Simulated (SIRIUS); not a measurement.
# CuO (Pm-3m) in SIRIUS: reference runs

Aim: a first look at CuO with PBE, on the cell as given, and energy against volume gives the equilibrium volume and stiffness.

All numbers are computed with SIRIUS 7.10.0; they aren't measurements. Logs are shortened: lines on timing, memory, paths and dates and some standing lists are left out, and cuts for length are marked. The log counts tension as positive stress, the text compression.

**1. The structure**

Symmetry: Pm-3m, No. 221, cubic system. The conventional cell has a = 2.553 Å, b = 2.553 Å, c = 2.553 Å, α = 90.00°, β = 90.00°, γ = 90.00°. Cu (site symmetry m-3m) has 8 O at 2.21 Å as nearest neighbours. O (site symmetry m-3m) has 8 Cu at 2.21 Å as nearest neighbours.

Measurements of this composition are mostly on another form, of space group No. 15.

**2. Single point, PBE**

The input, sirius.json:

```json
{
  "control": {
    "processing_unit": "cpu",
    "verbosity": 2,
    "num_bands_to_print": 20,
    "print_forces": true,
    "print_stress": true
  },
  "parameters": {
    "electronic_structure_method": "pseudopotential",
    "xc_functionals": ["XC_GGA_X_PBE", "XC_GGA_C_PBE"],
    "gk_cutoff": 9.6,
    "pw_cutoff": 19.2,
    "ngridk": [10, 10, 10],
    "shiftk": [0, 0, 0],
    "smearing": "fermi_dirac",
    "smearing_width": 0.0018374661,
    "num_bands": 20,
    "num_mag_dims": 0,
    "num_dft_iter": 100,
    "energy_tol": 1e-08,
    "density_tol": 1e-06
  },
  "iterative_solver": {
    "type": "davidson",
    "min_tolerance": 1e-09,
    "tolerance_scale": [0.1, 0.25]
  },
  "mixer": {
    "type": "anderson",
    "beta": 0.7,
    "max_history": 8
  },
  "settings": {
    "tol_ne": 1e-10,
    "pseudo_grid_cutoff": 6.5
  },
  "unit_cell": {
    "lattice_vectors": [
      [4.823621572146, 0.0, 0.0],
      [0.0, 4.823621572146, 0.0],
      [0.0, 0.0, 4.823621572146]
    ],
    "atom_coordinate_units": "lattice",
    "atom_types": ["Cu", "O"],
    "atom_files": {
      "O": "O.json",
      "Cu": "Cu.json"
    },
    "atoms": {
      "Cu": [
        [0.0, 0.0, 0.0]
      ],
      "O": [
        [0.5, 0.5, 0.5]
      ]
    }
  }
}
```

Potentials or basis: PseudoDojo 0.4.1 PBE standard (scalar relativistic).

Command:

```bash
$ upf_to_json O.upf
$ upf_to_json Cu.upf
$ OMP_NUM_THREADS=1 sirius.scf --input=sirius.json --output=out.json --task=0
```

What it wrote:

```text
[info] SIRIUS version : 7.10.0
[info] number of MPI ranks           : 1
[info] MPI grid                      : 1 1
[info] maximum number of OMP threads : 1
[fft] FFT context for density and potential
[fft] =====================================
[fft]   comm size                             : 1
[fft]   plane wave cutoff                     : 19.2
[fft]   grid size                             : 32 32 32   total : 32768
[fft]   grid limits                           : -15 16   -15 16   -15 16
[fft]   number of G-vectors within the cutoff : 6699
[fft]   local number of G-vectors             : 6699
[fft]   number of G-shells                    : 393
[fft] FFT context for coarse grid
[fft] =====================================
[fft]   comm size                             : 1
[fft]   plane wave cutoff                     : 19.2
[fft]   grid size                             : 32 32 32   total : 32768
[fft]   grid limits                           : -15 16   -15 16   -15 16
[fft]   number of G-vectors within the cutoff : 6699
[fft]   local number of G-vectors             : 6699
[fft]   number of G-shells                    : 393
[unit cell] lattice vectors
[unit cell]   a1 :       4.8236215721      0.0000000000      0.0000000000
[unit cell]   a2 :       0.0000000000      4.8236215721      0.0000000000
[unit cell]   a3 :       0.0000000000      0.0000000000      4.8236215721
[unit cell] reciprocal lattice vectors
[unit cell]   b1 :       1.3025867003      0.0000000000      0.0000000000
[unit cell]   b2 :       0.0000000000      1.3025867003      0.0000000000
[unit cell]   b3 :       0.0000000000      0.0000000000      1.3025867003
[unit cell] unit cell volume :       112.23277114 [a.u.^3]
[unit cell] 1/sqrt(omega)    :         0.09439308
[unit cell] MT volume        :         0.00000000 ( 0.00%)
[unit cell] IT volume        :       112.23277114 (100.00%)
[unit cell] number of atom types : 2
[unit cell] type id : 0 symbol : Cu mt_radius :  14.910000 num_atoms : 1
[unit cell] type id : 1 symbol :  O mt_radius :   9.350000 num_atoms : 1
[unit cell] total number of atoms : 2
[unit cell] number of symmetry classes : 2
[unit cell] number of PAW atoms : 0
[unit cell] atom id  type id  class id             position                      vector_field
[unit cell] ------------------------------------------------------------------------------------------
[unit cell]      0        0        0      0.00000   0.00000   0.00000      0.00000   0.00000   0.00000
[unit cell]      1        1        1      0.50000   0.50000   0.50000      0.00000   0.00000   0.00000
[unit cell] atom id         position (Cartesian, a.u.)
[unit cell] ---------------------------------------------
[unit cell]      0       0.000000    0.000000    0.000000
[unit cell]      1       2.411811    2.411811    2.411811
[unit cell] class id : 0 atom id : 0
[unit cell] class id : 1 atom id : 1
[unit cell] minimum bond length:     4.177379
[unit cell] total number of pseudo wave-functions: 14
[sym] space group number   : 221
[sym] international symbol : Pm-3m
[sym] Hall symbol          : -P 4 2 3
[sym] space group transformation matrix :
[sym]   1.0000  0.0000  0.0000
[sym]   0.0000  1.0000  0.0000
[sym]   0.0000  0.0000  1.0000
[sym] space group origin shift :
[sym]   0.0000  0.0000  0.0000
[sym] number of space group operations  : 48
[sym] number of magnetic group operations : 48
[sym] metric tensor error: 0.0000e+00
[sym] rotation matrix error: 0.0000e+00
[sym] symmetry operations
[... list of symmetry operations ...]
[atom type] label          : Cu
[atom type] --------------------------------------------------------------------------------
[atom type] symbol         : Cu
[... 189 lines left out ...]
[find] Efermi                         :       0.70920033
[find] iteration : 1, RMS : 8.879187922884e-02, energy difference : -1.724762535636e-01
[find] Hartree energy of density residual : 1.091871466044e+00
[find] | SCF iteration   2 out of 100|
[diagonalize] iterative solver tolerance (occupied, empty): 0.000625 0.000625
[diagonalize] average number of iterations: 2.26786
[... levels, occupations and energy terms ...]
[find] Total energy                   :    -206.05022249 (Ha),    -412.10044497 (Ry)
[find] Free energy (E-TS)             :    -206.05136318 (Ha),    -412.10272635 (Ry)
[find] band gap (eV)                  :       0.00000000
[find] Efermi                         :       0.59583093
[find] iteration : 2, RMS : 1.960547226894e-02, energy difference : -1.577892479262e-01
[find] Hartree energy of density residual : 5.555509750575e-02
[find] | SCF iteration   3 out of 100|
[diagonalize] iterative solver tolerance (occupied, empty): 0.00015625 0.00015625
[diagonalize] average number of iterations: 2.33929
[find] Total energy                   :    -206.06000858 (Ha),    -412.12001717 (Ry)
[find] Free energy (E-TS)             :    -206.06083307 (Ha),    -412.12166613 (Ry)
[find] band gap (eV)                  :       0.00000000
[find] Efermi                         :       0.59483535
[find] iteration : 3, RMS : 5.042129531773e-03, energy difference : -9.786097561971e-03
[find] Hartree energy of density residual : 1.521873654133e-03
[find] | SCF iteration   4 out of 100|
[diagonalize] iterative solver tolerance (occupied, empty): 3.90625e-05 3.90625e-05
[... 65 lines left out ...]
[find] Free energy (E-TS)             :    -206.06036904 (Ha),    -412.12073808 (Ry)
[find] band gap (eV)                  :       0.00000000
[find] Efermi                         :       0.59084345
[find] iteration : 11, RMS : 6.313323869679e-07, energy difference : -1.493268086961e-08
[find] Hartree energy of density residual : 2.127138103597e-11
[find] | SCF iteration  12 out of 100|
[diagonalize] iterative solver tolerance (occupied, empty): 1e-09 1e-09
[diagonalize] average number of iterations: 1.32143
[find] Total energy                   :    -206.05955564 (Ha),    -412.11911128 (Ry)
[find] Free energy (E-TS)             :    -206.06036904 (Ha),    -412.12073808 (Ry)
[find] band gap (eV)                  :       0.00000000
[find] Efermi                         :       0.59084402
[find] iteration : 12, RMS : 1.180835344021e-06, energy difference : -6.071218194847e-09
[find] Hartree energy of density residual : 3.765554267923e-11
[find] bands are converged : true
[find] iterative solver converged : true
[find] +------------------------------+
[find] | SCF iteration  13 out of 100|
[find] +------------------------------+
[diagonalize] iterative solver tolerance (occupied, empty): 1e-09 1e-09
[diagonalize] average number of iterations: 1
[diagonalize] Lowest band energies
[diagonalize] ik:    0   -3.535751   -1.969969   -1.969969   -1.969969   -0.149139    0.456068    0.456068    0.511933    0.511933    0.511933    0.528032    0.528032    0.528032    0.635495    1.184884    1.184884    1.359666    1.359666    1.359666    1.843957
[diagonalize] ik:    1   -3.535734   -1.970176   -1.969952   -1.969952   -0.144846    0.441660    0.457154    0.496552    0.496552    0.499265    0.528280    0.545003    0.545003    0.662585    1.160743    1.188349    1.352591    1.352591    1.386131    1.739888
[diagonalize] ik:    2   -3.535689   -1.970719   -1.969909   -1.969909   -0.132894    0.390627    0.460023    0.478220    0.478220    0.504523    0.528929    0.567711    0.567711    0.710476    1.102061    1.198707    1.331695    1.331695    1.456306    1.621924
[diagonalize] ik:    3   -3.535634   -1.971389   -1.969855   -1.969855   -0.116354    0.333468    0.463628    0.463794    0.463794    0.522977    0.529734    0.588021    0.588021    0.758983    1.028284    1.215320    1.302652    1.302652    1.525326    1.557265
[diagonalize] ik:    4   -3.535590   -1.971931   -1.969811   -1.969811   -0.101036    0.290917    0.454630    0.454630    0.466593    0.530387    0.540437    0.602376    0.602376    0.808180    0.954347    1.234516    1.277786    1.277786    1.457020    1.673096
[diagonalize] ...
[diagonalize] ik:   51   -3.535283   -1.971778   -1.971778   -1.970989   -0.038880    0.353272    0.353272    0.391128    0.518274    0.547766    0.565055    0.565055    0.597140    0.820231    0.916957    0.916957    1.239551    1.375040    1.452639    1.452639
[diagonalize] ik:   52   -3.535273   -1.971556   -1.971543   -1.971543   -0.036537    0.356597    0.356597    0.369904    0.535387    0.535387    0.558866    0.594824    0.594824    0.841088    0.896430    0.896430    1.202018    1.431860    1.432150    1.432150
[diagonalize] ik:   53   -3.535256   -1.971746   -1.971532   -1.971523   -0.032238    0.349031    0.354864    0.365428    0.536106    0.542496    0.579450    0.582737    0.604631    0.841727    0.879031    0.885361    1.180324    1.425173    1.430344    1.450077
[diagonalize] ik:   54   -3.535240   -1.971726   -1.971726   -1.971508   -0.027850    0.348076    0.348076    0.358363    0.539627    0.548072    0.592511    0.592511    0.603143    0.839117    0.869450    0.869450    1.151167    1.425777    1.447127    1.447127
[diagonalize] ik:   55   -3.535223   -1.971706   -1.971706   -1.971706   -0.023303    0.346209    0.346209    0.346209    0.548189    0.548189    0.604997    0.604997    0.604997    0.849664    0.849664    0.849664    1.115856    1.446031    1.446031    1.446031
[find] Charges and magnetic moments
[find] --------------------------------------------------------------------------------
[find] total charge          : 25.000000
[find] Energy
[find] --------------------------------------------------------------------------------
[find] valence_eval_sum               :     -11.88506217
[find] <rho|V^{XC}>                   :     -28.79967385
[find] <rho|E^{XC}>                   :     -27.50888944
[find] <mag|B^{XC}>                   :       0.00000000
[find] <rho|V^{H}>                    :     119.50617555
[find] one-electron contribution      :    -102.59156387 (Ha),    -205.18312774 (Ry)
[find] hartree contribution           :      59.75308778
[find] xc contribution                :     -27.50888944
[find] ewald contribution             :    -135.71219062
[find] PAW contribution               :       0.00000000
[find] smearing (-TS)                 :      -0.00081341
[find] SCF correction                 :       0.00000051
[find] Total energy                   :    -206.05955563 (Ha),    -412.11911127 (Ry)
[find] Free energy (E-TS)             :    -206.06036904 (Ha),    -412.12073808 (Ry)
[find] band gap (eV)                  :       0.00000000
[find] Efermi                         :       0.59084282
[find] iteration : 13, RMS : 1.201047463823e-07, energy difference : 7.607582119817e-09
[find] Hartree energy of density residual : 3.162940037054e-13
[find] bands are converged : true
[find] iterative solver converged : true
[find] converged after 14 SCF iterations!
[find] Charges and magnetic moments
[find] --------------------------------------------------------------------------------
[find] total charge          : 25.000000
[find] Energy
[find] --------------------------------------------------------------------------------
[find] valence_eval_sum               :     -11.88506217
[find] <rho|V^{XC}>                   :     -28.79967385
[find] <rho|E^{XC}>                   :     -27.50888944
[find] <mag|B^{XC}>                   :       0.00000000
[find] <rho|V^{H}>                    :     119.50617555
[find] one-electron contribution      :    -102.59156387 (Ha),    -205.18312774 (Ry)
[find] hartree contribution           :      59.75308778
[find] xc contribution                :     -27.50888944
[find] ewald contribution             :    -135.71219062
[find] PAW contribution               :       0.00000000
[find] smearing (-TS)                 :      -0.00081341
[find] SCF correction                 :       0.00000051
[find] Total energy                   :    -206.05955563 (Ha),    -412.11911127 (Ry)
[find] Free energy (E-TS)             :    -206.06036904 (Ha),    -412.12073808 (Ry)
[find] band gap (eV)                  :       0.00000000
[find] Efermi                         :       0.59084282
[ground_state] === stress tensor components [kbar] ===
[ground_state] === stress_kin ===
[ground_state] -171956.556509    0.000000    0.000000
[ground_state]     0.000000-171956.556509   -0.000000
[ground_state]     0.000000   -0.000000-171956.556509
[ground_state] === stress_har ===
[ground_state] -52212.804058   -0.000000   -0.000000
[ground_state]    -0.000000-52212.804058    0.000000
[ground_state]    -0.000000    0.000000-52212.804058
[ground_state] === stress_ewald ===
[ground_state] 118586.574864    0.000000    0.000000
[ground_state]     0.000000118586.574864   -0.000000
[ground_state]     0.000000   -0.000000118586.574864
[ground_state] === stress_vloc ===
[ground_state] 13428.789768    0.000000    0.000000
[ground_state]     0.00000013428.789768   -0.000000
[ground_state]     0.000000   -0.00000013428.789768
[ground_state] === stress_xc ===
[ground_state]  4267.481231    0.000000    0.000000
[ground_state]     0.000000 4267.481231   -0.000000
[ground_state]     0.000000   -0.000000 4267.481231
[ground_state] === stress_core ===
[ground_state] 16961.472714    0.000000    0.000000
[ground_state]     0.00000016961.472714    0.000000
[ground_state]     0.000000    0.00000016961.472714
[ground_state] === stress_nonloc ===
[ground_state] 70719.491364    0.000000   -0.000000
[ground_state]     0.00000070719.491364   -0.000000
[ground_state]    -0.000000   -0.00000070719.491364
[ground_state] === stress_us_nl ===
[ground_state] 70719.491364    0.000000   -0.000000
[ground_state]     0.00000070719.491364   -0.000000
[ground_state]    -0.000000   -0.00000070719.491364
[ground_state] === stress_total ===
[ground_state]  -205.550625   -0.000000    0.000000
[ground_state]    -0.000000 -205.550625   -0.000000
[ground_state]     0.000000   -0.000000 -205.550625
[ground_state] ==== total Forces in Ha/bohr =====
[ground_state] atom:    0, force:       0.0000000      0.0000000      0.0000000
[... 14 lines left out ...]
[ground_state] atom:    0, force:       0.0000000      0.0000000      0.0000000
[ground_state] atom:    1, force:       0.0000000      0.0000000      0.0000000
[~DFT_ground_state] local op. applied: 36157
[~DFT_ground_state] evp. work count: 7631.21
[~DFT_ground_state] number of iterative solver steps: 1568
```

Wall time 29 s (1 thread of Arm Neoverse V2, shared host); peak memory 0.33 GiB.

Results:

| Quantity | Value |
| --- | --- |
| Free energy | -5607.1883 eV |
| Pressure | 20.6 GPa |
| Band gap on the k mesh | none (metal or under the smearing width) |

Caveat: so large a pressure means that the cell lies far from this level's equilibrium, or that cutoff or potentials fall short; an odd number of electrons without spin polarisation forces a metal; a magnetic or distorted state may lie lower; the run has no spin polarisation; semilocal functionals often make such compounds metallic where correlation or magnetic order opens a gap, which also shifts bond lengths. With open d or f shells a metallic result of PBE can be an artefact of self-interaction; +U or a hybrid may open a gap.

**3. Single point, PBE, 7.82 Å³/atom (volume scaled by 0.94)**

Changes to sirius.json since step 2:

```diff
@@ -39,5 +39,5 @@
     "lattice_vectors": [
-      [4.823621572146, 0.0, 0.0],
-      [0.0, 4.823621572146, 0.0],
-      [0.0, 0.0, 4.823621572146]
+      [4.725152685682, 0.0, 0.0],
+      [0.0, 4.725152685682, 0.0],
+      [0.0, 0.0, 4.725152685682]
     ],
```

Potentials or basis: PseudoDojo 0.4.1 PBE standard (scalar relativistic).

Command:

```bash
$ upf_to_json O.upf
$ upf_to_json Cu.upf
$ OMP_NUM_THREADS=1 sirius.scf --input=sirius.json --output=out.json --task=0
```

Run time: 27 s. Hardware: 1 thread of Arm Neoverse V2, shared host; peak memory 0.32 GiB.

The run converged. Its results:

```yaml
Free_energy: -5607.0047 eV
Pressure: 39.3 GPa
Band_gap_on_the_k_mesh: none (metal or under the smearing width)
```

Caveat: an odd number of electrons without spin polarisation forces a metal; a magnetic or distorted state may lie lower; the run has no spin polarisation; semilocal functionals often make such compounds metallic where correlation or magnetic order opens a gap, which also shifts bond lengths.

**4. Single point, PBE, 7.98 Å³/atom (volume scaled by 0.96)**

Changes to sirius.json since step 3:

```diff
@@ -39,5 +39,5 @@
     "lattice_vectors": [
-      [4.725152685682, 0.0, 0.0],
-      [0.0, 4.725152685682, 0.0],
-      [0.0, 0.0, 4.725152685682]
+      [4.758429505313, 0.0, 0.0],
+      [0.0, 4.758429505313, 0.0],
+      [0.0, 0.0, 4.758429505313]
     ],
```

Command:

```bash
$ upf_to_json O.upf
$ upf_to_json Cu.upf
$ OMP_NUM_THREADS=1 sirius.scf --input=sirius.json --output=out.json --task=0
```

It took 28 s on 1 thread of Arm Neoverse V2, shared host; peak memory 0.32 GiB.

It converged, with:

```yaml
Free_energy: -5607.0791 eV
Pressure: 32.4 GPa
Band_gap_on_the_k_mesh: none (metal or under the smearing width)
```

Caveat: an odd number of electrons without spin polarisation forces a metal; a magnetic or distorted state may lie lower; the run has no spin polarisation; semilocal functionals often make such compounds metallic where correlation or magnetic order opens a gap, which also shifts bond lengths.

**5. Single point, PBE, 8.15 Å³/atom (volume scaled by 0.98)**

Changes to sirius.json since step 4:

```diff
@@ -39,5 +39,5 @@
     "lattice_vectors": [
-      [4.758429505313, 0.0, 0.0],
-      [0.0, 4.758429505313, 0.0],
-      [0.0, 0.0, 4.758429505313]
+      [4.791247297618, 0.0, 0.0],
+      [0.0, 4.791247297618, 0.0],
+      [0.0, 0.0, 4.791247297618]
     ],
```

Command:

```bash
$ upf_to_json O.upf
$ upf_to_json Cu.upf
$ OMP_NUM_THREADS=1 sirius.scf --input=sirius.json --output=out.json --task=0
```

Wall time 28 s (1 thread of Arm Neoverse V2, shared host); peak memory 0.32 GiB.

It converged, with:

| Property | Result |
| --- | --- |
| Free energy | -5607.1398 eV |
| Pressure | 26.2 GPa |
| Band gap on the k mesh | none (metal or under the smearing width) |

Caveat: an odd number of electrons without spin polarisation forces a metal; a magnetic or distorted state may lie lower; the run has no spin polarisation; semilocal functionals often make such compounds metallic where correlation or magnetic order opens a gap, which also shifts bond lengths.

**6. Single point, PBE, 8.48 Å³/atom (volume scaled by 1.02)**

Changes to sirius.json since step 5:

```diff
@@ -39,5 +39,5 @@
     "lattice_vectors": [
-      [4.791247297618, 0.0, 0.0],
-      [0.0, 4.791247297618, 0.0],
-      [0.0, 0.0, 4.791247297618]
+      [4.855567016795, 0.0, 0.0],
+      [0.0, 4.855567016795, 0.0],
+      [0.0, 0.0, 4.855567016795]
     ],
```

Potentials or basis: PseudoDojo 0.4.1 PBE standard (scalar relativistic).

Command:

```bash
$ upf_to_json O.upf
$ upf_to_json Cu.upf
$ OMP_NUM_THREADS=1 sirius.scf --input=sirius.json --output=out.json --task=0
```

It took 28 s on 1 thread of Arm Neoverse V2, shared host; peak memory 0.33 GiB.

The run converged. Its results:

| Property | Result |
| --- | --- |
| Free energy | -5607.2257 eV |
| Pressure | 15.5 GPa |
| Band gap on the k mesh | none (metal or under the smearing width) |

Caveat: an odd number of electrons without spin polarisation forces a metal; a magnetic or distorted state may lie lower; the run has no spin polarisation; semilocal functionals often make such compounds metallic where correlation or magnetic order opens a gap, which also shifts bond lengths.

(Continued in part 2 of 2.)
